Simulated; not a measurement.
Computed with DFT PBE, scalar-relativistic, plane waves, PAW. Settings: cutoff 420 eV, Γ-centred meshes spaced at most about 0.3 Å⁻¹, and about 0.25 Å⁻¹ or finer for metals (2π included), Gaussian smearing. No spin polarisation.

Each guess is relaxed in cell and atoms at zero pressure, on a coarse mesh first where it starts far from rest and then on a converged one. The steps can't lower the symmetry of the start, but it can rise. Energies are static (0 K, no zero-point motion).

Two unrelaxed guesses for AlIn3Sb2:

A.

```
CELL_PARAMETERS angstrom
4.42275 0.00000 0.00000
-2.21137 3.83021 0.00000
0.00000 0.00000 8.85811
ATOMIC_POSITIONS crystal
Al 0.00000 0.00000 0.00000
In 0.00000 0.00000 0.50000
In 0.33333 0.66667 0.00000
In 0.33333 0.66667 0.50000
Sb 0.66667 0.33333 0.23765
Sb 0.66667 0.33333 0.76235
```

B.

```
CELL_PARAMETERS angstrom
4.75891 0.00000 0.00000
0.00000 4.75891 0.00000
0.00000 0.00000 6.98816
ATOMIC_POSITIONS crystal
Al 0.50000 0.50000 0.00000
In 0.50000 0.00000 0.50000
In 0.00000 0.50000 0.50000
In 0.50000 0.50000 0.50000
Sb 0.50000 0.00000 0.00000
Sb 0.00000 0.50000 0.00000
```

Question: Do they relax into the same structure? If not, which is lower?

Answer: No. A ends lower, by 182 meV/atom. A: P-6m2 at 25.0 Å³/atom → P-6m2 at 26.8 Å³/atom; B: P4/mmm at 26.4 Å³/atom → P4/mmm at 33.2 Å³/atom. Counting Sb atoms around Al and In (those within 1.25 times the shortest such distance or 1.15 times the sum of covalent radii; the shortest distance is added where it is long for a bond; a slash parts the counts of unlike sites), the end of A has Al 6 from 3.4 Å, In 6 from 3.4 Å/6 from 3.5 Å and the end of B has Al 4, In 2/8 from 4.2 Å. The end of A holds Sb–Sb pairs (shortest 3.02 Å); in the end of B the shortest Sb–Sb distance is 4.05 Å. End of A. Conventional cell: a = 5.358 Å, c = 6.458 Å. Around Al lie 5 In at 3.09–3.23 Å and 6 Sb at 3.44 Å; In on its first site has 3 In at 3.09 Å, 2 Al at 3.23 Å and 6 Sb at 3.54 Å; Sb is surrounded by 1 Sb at 3.02 Å, 9 In at 3.44–3.54 Å, 3 Al at 3.44 Å and 1 Sb at 3.44 Å; 2 more sites not described. End of B. Conventional cell: a = 5.732 Å, c = 6.055 Å. Al is surrounded by 4 Sb at 2.87 Å and 2 In at 3.03 Å; around In on a site of symmetry mmm lie 2 In at 2.87 Å and 2 Sb at 3.03 Å; Sb is surrounded by 2 Al at 2.87 Å and 2 In at 3.03 Å; 1 more site not described.

Ends held by symmetry can be saddle points. Even the lowest of the cells shown lies +0.17 eV/atom against the elements. These runs have no spin–orbit coupling, which can matter for Sb. Some structure types and database cells were kept out of the candidates from the start, so a known form may be missing.
